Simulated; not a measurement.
What a trial cell of CaGa3O4 relaxes into

Computed with DFT PBE, scalar-relativistic, plane waves, PAW. Cutoff 420 eV, Γ-centred k mesh, Gaussian smearing, no spin polarisation in the final step.

CaGa3O4 was placed on the sites of a reported Tl3VS4 cell (I-43m, No. 217), with Ca in place of V, Ga in place of Tl, O in place of S, at a guessed volume.

```
CELL_PARAMETERS angstrom
-3.19381 3.19381 3.19381
3.19381 -3.19381 3.19381
3.19381 3.19381 -3.19381
ATOMIC_POSITIONS crystal
Ca 0.00000 0.00000 0.00000
Ga 0.00000 0.50000 0.50000
Ga 0.50000 0.00000 0.50000
Ga 0.50000 0.50000 0.00000
O 0.33400 0.33400 0.33400
O 0.66600 0.00000 0.00000
O 0.00000 0.00000 0.66600
O 0.00000 0.66600 0.00000
```

Cell and atoms relax at zero pressure; the relaxation can't lower the symmetry of the start. After a coarse first stage the cell is made exact in the group found at 0.06 Å.

Formation energies are uncorrected and refer to the elements' standard structures at the same level (O₂ as a molecule).

What does it relax into?

It ends in Im-3m (No. 229). Conventional cell: a = 5.719 Å. Around Ca lie 8 O at 2.48 Å and 6 Ga at 2.86 Å; Ga is coordinated by 8 O at 2.48 Å, 2 Ca at 2.86 Å and 4 Ga at 2.86 Å; O is coordinated by 2 Ca at 2.48 Å, 6 Ga at 2.48 Å and 6 O at 2.86 Å.

```cif
data_structure
_symmetry_space_group_name_H-M 'Im-3m'
_symmetry_Int_Tables_number 229
_cell_length_a 5.7185
_cell_length_b 5.7185
_cell_length_c 5.7185
_cell_angle_alpha 90.000
_cell_angle_beta 90.000
_cell_angle_gamma 90.000
_cell_volume 187.01
loop_
_atom_site_label
_atom_site_type_symbol
_atom_site_symmetry_multiplicity
_atom_site_Wyckoff_symbol
_atom_site_fract_x
_atom_site_fract_y
_atom_site_fract_z
_atom_site_occupancy
Ca1 Ca 2 a 0.00000 0.00000 0.00000 1
Ga1 Ga 6 b 0.50000 0.00000 0.00000 1
O1 O 8 c 0.25000 0.25000 0.25000 1
```

What are its volume, energy, density and gap?

The volume per atom is 11.69 Å³ and the density is 5.56 g/cm³. The energy over the elements is -0.94 eV/atom and the gap on the 10×10×10 mesh is 0 eV (a metal).

The final run used a 10×10×10 mesh on its 8-atom cell and 0.10 eV smearing. The k mesh leaves about 4 meV/atom of noise in metals. Symmetry constrained the relaxation, so the result can be a saddle point. The steps took about 3 core-minutes in all.